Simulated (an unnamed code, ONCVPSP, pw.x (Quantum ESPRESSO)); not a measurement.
From atom to crystal: ONCV potential for phosphorus

- Element: phosphorus
- Generator: ONCVPSP 4.0.1
- Type: optimised norm-conserving Vanderbilt (ONCV)
- Functional: PBE
- Relativity: scalar-relativistic
- Frozen core: [Ne]
- Valence charge: 5
- Reference configuration: 3s2 3p3
- Partial waves: 3s: rc 1.35 bohr, ncon 4, nbas 8, qcut 5.2 1/bohr, 1 projector; 3p: rc 1.65 bohr, ncon 4, nbas 7, qcut 5.9 1/bohr, 2 projectors, debl 0.9 Ha; d scattering state at 0.03 Ha: rc 1.50 bohr, ncon 4, nbas 7, qcut 7.6 1/bohr, 2 projectors, debl 2.6 Ha
- Local potential: polynomial inside 1.30 bohr (lpopt 4, dvloc0 -1 Ha)
- Core correction: Teter function, fcfact 5.25, rcfact 1.15

Crystal test: sc P in pw.x 7.5, no spin, 13³ k-points, Fermi–Dirac smearing 0.01 Ry, cutoffs 80/320 Ry. The reference is all-electron LAPW (unnamed code) with the same functional, mesh and smearing; V0 and B0 come from Birch–Murnaghan fits to the pressures at five volumes. Errors are pseudo minus all-electron; Δ is the rms difference of the E(V) curves that follow from these fits, minima aligned, over ±6 % about the mean V0. Mesh and smearing are coarse, so the numbers serve the comparison and aren't converged zero-temperature values; the lattice is a test structure that the element need not adopt.

| V (Å³/atom) | P all-electron (GPa) | P pseudo (GPa) |
| --- | --- | --- |
| 13.890 | 7.01 | 6.93 |
| 14.255 | 3.42 | 3.33 |
| 14.621 | 0.27 | 0.20 |
| 14.987 | -2.41 | -2.46 |
| 15.352 | -4.62 | -4.65 |

All-electron: a0 = 2.447 Å (V0 = 14.66 Å³/atom), B0 = 113.3 GPa.

Pseudopotential: mean pressure error (GPa): -0.06; a0 (Å): 2.447; a0 error (%): -0.02; B0 error (%): -0.3; Δ (meV/atom): 0.2.

Task: At the middle volume, how do free energy and pressure move when the wave cutoff is lowered (ecutrho kept at four times it)?

Result:

```tsv
cutoff (Ry)	shift of F (meV/atom)	shift of P (GPa)
36	+10.7	-0.16
48	+2.9	-0.04
64	+0.8	-0.04
```

The run at the middle volume (84 k-points, 5 iterations) took about 6 s on one core of a shared host (Intel(R) Xeon(R) 6975P-C, 192 threads, 756 GiB, load 131).
